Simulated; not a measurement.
Level of theory: DFT PBE, scalar-relativistic, plane waves, PAW. Settings: cutoff 420 eV, Γ-centred meshes spaced at most about 0.3 Å⁻¹, and about 0.25 Å⁻¹ or finer for metals (2π included), Gaussian smearing. No spin polarisation.

All energies are static (0 K, no zero-point motion).

Compare these two cells of In3GaAs2, each relaxed at this level.

A.

```yaml
crystal:
  lattice:
    - [5.21640, 0.00000, 0.00000]
    - [-2.60820, 4.51753, 0.00000]
    - [0.00000, 0.00000, 6.31277]
  atoms:
    - { symbol: In, position: [0.00000, 0.00000, 0.50000] }
    - { symbol: In, position: [0.66667, 0.33333, 0.00000] }
    - { symbol: In, position: [0.66667, 0.33333, 0.50000] }
    - { symbol: Ga, position: [0.00000, 0.00000, 0.00000] }
    - { symbol: As, position: [0.33333, 0.66667, 0.19905] }
    - { symbol: As, position: [0.33333, 0.66667, 0.80095] }
```

B.

```yaml
crystal:
  lattice:
    - [6.87035, 0.00000, 0.00000]
    - [-3.43518, 5.94990, 0.00000]
    - [0.00000, 0.00000, 4.17239]
  atoms:
    - { symbol: In, position: [0.00000, 0.50000, 0.00000] }
    - { symbol: In, position: [0.50000, 0.00000, 0.00000] }
    - { symbol: In, position: [0.50000, 0.50000, 0.00000] }
    - { symbol: Ga, position: [0.00000, 0.00000, 0.50000] }
    - { symbol: As, position: [0.33333, 0.66667, 0.50000] }
    - { symbol: As, position: [0.66667, 0.33333, 0.50000] }
```

Question: Which would you expect to be lower, and how large is the difference?

Answer: A is lower, by 48 meV/atom. A has space group P-6m2 (No. 187), 24.8 Å³/atom and no gap on its mesh; B has space group P6/mmm (No. 191), 28.4 Å³/atom and no gap. Counting As atoms around Ga and In (those within 1.25 times the shortest such distance or 1.15 times the sum of covalent radii, 1.27 where that leaves under three; the shortest distance is added where it exceeds 1.18 times the sum of covalent radii; a slash parts the counts of unlike sites), A has In 6 from 3.3 Å/6 from 3.6 Å, Ga 6 from 3.3 Å and B has In 4, Ga 6 from 4.0 Å. A holds As–As pairs (shortest 2.51 Å); in B the shortest As–As distance is 3.97 Å. The denser one is the lower, and pressure would at first widen the difference. Even the lower one lies +0.16 eV/atom against the reference forms of the elements (uncorrected), so neither is stable at this level. Both come from invented guesses. The lowest form computed isn't among them: it has space group P-3m1 (No. 164), 23.6 Å³/atom and lies 127 meV/atom below the best shown.

Ga stands nearly free of neighbours here, and without spin polarisation the energy of such atoms comes out too high. Cells relaxed within their symmetry can be saddle points. Some candidate types were left out of the draw beforehand, so a known form may be missing.
